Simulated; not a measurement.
AlIn₃Sb₄ as one 8-atom ordering on the zincblende lattice, 8 atoms and 102 valence electrons in a cell of about 270 Å³, was run 5 times, each time on 4 threads of Arm Neoverse N1, on a shared host.

```
                 run  k mesh  irreducible k  cutoff (eV)  plane waves  bands  SCF iterations  wall time  peak host memory (GiB)
     relaxation, PBE   6×6×6             32          420         5493     62              42      110 s                    0.88
  relaxation, r2SCAN   6×6×6             32          500         6853     62              43    5.7 min                     1.5
          bands, PBE   6×6×6             32          420         5329     57               9       52 s                       1
single point, r2SCAN   6×6×6             32          500         6853     57               8       58 s                     1.4
 single point, HSE06   4×4×4             13          420         5329     57              30     14 min                     4.6
```

The slowest run (single point, HSE06) took about 16 times as long as the quickest (bands, PBE).
